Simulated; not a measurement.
SmVN2: start and end of a relaxation

The guess for SmVN2 was made by a generator: random cell by space group and Wyckoff sites (Amm2, No. 38). Its size is a rough estimate.

start.cif

```cif
data_structure
_symmetry_space_group_name_H-M 'Amm2'
_symmetry_Int_Tables_number 38
_cell_length_a 4.2656
_cell_length_b 5.7254
_cell_length_c 5.5148
_cell_angle_alpha 90.000
_cell_angle_beta 90.000
_cell_angle_gamma 90.000
_cell_volume 134.68
loop_
_atom_site_label
_atom_site_type_symbol
_atom_site_symmetry_multiplicity
_atom_site_Wyckoff_symbol
_atom_site_fract_x
_atom_site_fract_y
_atom_site_fract_z
_atom_site_occupancy
Sm1 Sm 2 b 0.50000 0.00000 0.70001 1
V1 V 2 a 0.00000 0.00000 0.42192 1
N1 N 4 d 0.00000 0.16616 0.69217 1
```

Computed with DFT PBE, scalar-relativistic, plane waves, PAW, and for the lanthanide a 4f-in-core norm-conserving potential. Cutoff 690 eV, Gaussian smearing, Γ-centred meshes. Cell and atoms relax first on a coarse mesh, the cell is then made exact in the group found at 0.06 to 0.08 Å, and last on a converged mesh; the steps can't lower the symmetry of their start. Collinear spin, starting moments V 2.0 μB; the moments died out early, so the last step has no spin.

end.cif

```cif
data_structure
_symmetry_space_group_name_H-M 'Amm2'
_symmetry_Int_Tables_number 38
_cell_length_a 3.3480
_cell_length_b 5.5342
_cell_length_c 5.5135
_cell_angle_alpha 90.000
_cell_angle_beta 90.000
_cell_angle_gamma 90.000
_cell_volume 102.16
loop_
_atom_site_label
_atom_site_type_symbol
_atom_site_symmetry_multiplicity
_atom_site_Wyckoff_symbol
_atom_site_fract_x
_atom_site_fract_y
_atom_site_fract_z
_atom_site_occupancy
Sm1 Sm 2 b 0.50000 0.00000 0.87296 1
V1 V 2 a 0.00000 0.00000 0.36157 1
N1 N 4 d 0.00000 0.24988 0.63588 1
```

The symmetry stays Amm2 (No. 38). The volume per atom shrinks by 24.1 %, from 16.8 to 12.8 Å³. The shortest distance goes from 1.77 Å (V–N) to 1.86 Å (V–N). The end is written in a standard setting, so origin, axes and order of atoms can differ from the start's.

```yaml
Volume_per_atom: 12.77 Å³
Density: 7.45 g/cm³
Formation_energy: −1.19 eV/atom
Gap_on_the_10×10×10_mesh_of_the_4-atom_cell: 0 eV (the bands overlap slightly)
```

Formation energies are uncorrected and refer to the elements' standard structures at the same level (N₂ as a molecule). A negative formation energy is needed for stability but isn't enough: competing phases decide.

The last run used Gaussian smearing of 0.10 eV. The zero gap may come from the functional, which often closes small gaps, or the cell may be a true semimetal. Trial moments died out on the coarse mesh, so the last step has no spin; another magnetic start might hold. Symmetry constrained the relaxation, so the result can be a saddle point.

The lanthanide is trivalent by construction, without f bands, f moments or other valences. The reference runs of the other elements, and any phases without the lanthanide, used 420 eV, which shifts energies against them by under 10 meV/atom. The lanthanide's reference is the lowest of its hcp, dhcp and fcc cells.

Time and hardware: of two of the runs behind this (PBE cell relaxation; inputs of 4 atoms), the shorter took 6.5 min of wall time and the longer 11 min, on one thread of Intel Xeon at 2.5 GHz (Skylake/Cascade Lake). Launch command: `dft run input.yaml --threads 1 --pin off --max-ram 2816MiB --backend cpu --events-out ev --progress --plain --runs-dir out`. The hosts were shared, so the times are rough. The program was a development build.
